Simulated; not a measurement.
# SnBi2Te4: the cost of one run

Computed with an electronic-structure code (DFT PBE, scalar-relativistic, plane waves, PAW, unless a step names another level, unless a step's input says otherwise).

## (1) The starting structure

It takes space group R-3m (No. 166, trigonal). Conventional cell: a = 4.471 Å, b = 4.471 Å, c = 43.177 Å, α = 90.00°, β = 90.00°, γ = 120.00°. Sn (site symmetry -3m) is surrounded by 6 Te at 3.19 Å. Bi (site symmetry 3m) has 6 Te at 3.09 to 3.30 Å as nearest neighbours. Around Te (site symmetry 3m) lie 3 Bi at 3.09 Å. Around Te (site symmetry 3m) lie 3 Sn at 3.19 Å and 3 Bi at 3.30 Å.

As a file:

```
CELL_PARAMETERS angstrom
2.23534 1.29057 14.39238
-2.23534 1.29057 14.39238
0.00000 -2.58115 14.39238
ATOMIC_POSITIONS crystal
Sn 0.00000 0.00000 0.00000
Bi 0.42452 0.42452 0.42452
Bi 0.57548 0.57548 0.57548
Te 0.13053 0.13053 0.13053
Te 0.86947 0.86947 0.86947
Te 0.71009 0.71009 0.71009
Te 0.28991 0.28991 0.28991
```

It came out lowest among 19 distinct ends of the trial cells. At a tolerance of 0.02 Å it has space group R-3m (No. 166).

## (2) Kick test: the unmoved cell on a coarse mesh

input.yaml reads:

```yaml
crystal:
  lattice:
    - [-2.2353397639, 3.8717220433, 0.0]
    - [-4.4706795279, 0.0, 0.0]
    - [-2.2353397639, 1.2905740144, 14.3923846008]
  atoms:
    - { symbol: Sn, position: [0.0, 0.0, 0.0] }
    - { symbol: Bi, position: [0.5754832056, 0.5754832056, 0.2735503831] }
    - { symbol: Bi, position: [0.4245167944, 0.4245167944, 0.7264496169] }
    - { symbol: Te, position: [0.8694684534, 0.8694684534, 0.3915946397] }
    - { symbol: Te, position: [0.1305315466, 0.1305315466, 0.6084053603] }
    - { symbol: Te, position: [0.2899081462, 0.2899081462, 0.1302755614] }
    - { symbol: Te, position: [0.7100918538, 0.7100918538, 0.8697244386] }
basis:
  ecutwfc: 420
kpoints:
  mp_grid: { grid: [4, 4, 4] }
hamiltonian:
  xc: pbe
scf:
  occupations: { method: gaussian, width: 0.1 }
  lower_state_search: "off"
output:
  forces: true
  stress: true
  eigenvalues: true
```

On the command line:

```
> dft run input.yaml --threads 1 --pin off --max-ram 2560MiB --backend cpu --events-out ev --progress --plain --runs-dir out
```

Q: Estimate wall time and peak memory on 1 thread of Intel Xeon 6975P-C (Granite Rapids), shared host.

About 7.1 s, with a peak of 0.62 GiB.
